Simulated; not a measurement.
Sn-119 Mössbauer parameters in PbS with Sn replacing Pb

Cell: a supercell of PbS (space group Cmcm) built from a Materials Project structure (computed, not necessarily an observed phase), with the ions relaxed around the defect (PBE).

```cif
data_SnPb11S12
_symmetry_space_group_name_H-M 'Amm2'
_symmetry_Int_Tables_number 38
_cell_length_a 8.5586
_cell_length_b 12.4797
_cell_length_c 11.9826
_cell_angle_alpha 90.000
_cell_angle_beta 90.000
_cell_angle_gamma 90.000
loop_
_atom_site_label
_atom_site_type_symbol
_atom_site_symmetry_multiplicity
_atom_site_Wyckoff_symbol
_atom_site_fract_x
_atom_site_fract_y
_atom_site_fract_z
Sn Sn 2 b 0.5000 0.5000 0.6994
Pb2 Pb 2 a 0.0000 0.5000 0.7040
Pb3 Pb 4 e 0.5000 0.6680 0.2043
Pb4 Pb 4 d 0.0000 0.6662 0.2005
Pb7 Pb 4 c 0.7446 0.5000 0.9612
Pb9 Pb 8 f 0.7513 0.6668 0.4642
S13 S 2 b 0.5000 0.5000 0.4841
S14 S 2 a 0.0000 0.5000 0.4777
S15 S 4 e 0.5000 0.6667 0.9790
S16 S 4 d 0.0000 0.6677 0.9751
S19 S 4 c 0.7512 0.5000 0.1888
S21 S 8 f 0.7462 0.6642 0.6900
```

One atom of each set is listed; the run and its k-mesh use a cell of 24 atoms with edges of 8.65, 11.98, 8.56 Å.

Method: Kohn–Sham DFT, r2SCAN, plane waves and PAW, scalar-relativistic, 500 eV cutoff, Γ-centred 3×3×2 k-points, Fermi–Dirac smearing 0.01 eV.

Isomer shifts (against SnO₂) follow from the electron density at the nucleus, δ = α(ρ − ρ₀), with α = 0.093 mm s⁻¹ a₀³ and ρ₀ = 183072.84 a₀⁻³ from a line fitted to 8 measured compounds at this level of theory (rms miss 0.14 mm/s). ΔE_Q = ½eQV_zz(1 + η²/3)^½ with Q = -0.132 b for the 23.9 keV state.

Question: What would the Sn-119 spectrum's parameters be?

Answer: 

```json
{"site": "Sn", "atoms": "1", "first shell": "5 S at 2.58–2.94 Å", "ρ − ρ₀ (a₀⁻³)": "37.3", "δ (mm/s)": "3.46", "ΔE_Q (mm/s)": "1.47", "η": "0.04"}
```

The shift of Sn is typical of Sn(II), and the large splitting points to a stereochemically active lone pair.

The defect repeats with the cell of 24 atoms, so it feels its images: sites between two images don't show the values beside a lone defect, and zeros or small values of η there can come from the images' arrangement. The relaxation keeps the site symmetry mm2 of the start, so the impurity can move only along its axis; a start off the site could end lower. Without spin–orbit coupling (the program notes it for Sn) the gradients can shift by some per cent, and by up to a factor of two, as the program warns. With these PAW files V_zz is typically within 2 to 3 % of all-electron values, but misses above 10 % occur on Sn. Shifts outside the range of the fitted compounds (-0.5 to 3.2 mm/s for Sn) are extrapolations.

Hardware: 1 thread of Arm Neoverse V1 (aarch64; 8 cores open to the job, memory cap 3.0 GiB, no GPU), a shared host with a load of 0.9 a core. Wall time 4.9 min, CPU time 4.9 min, peak memory 2.5 GiB.
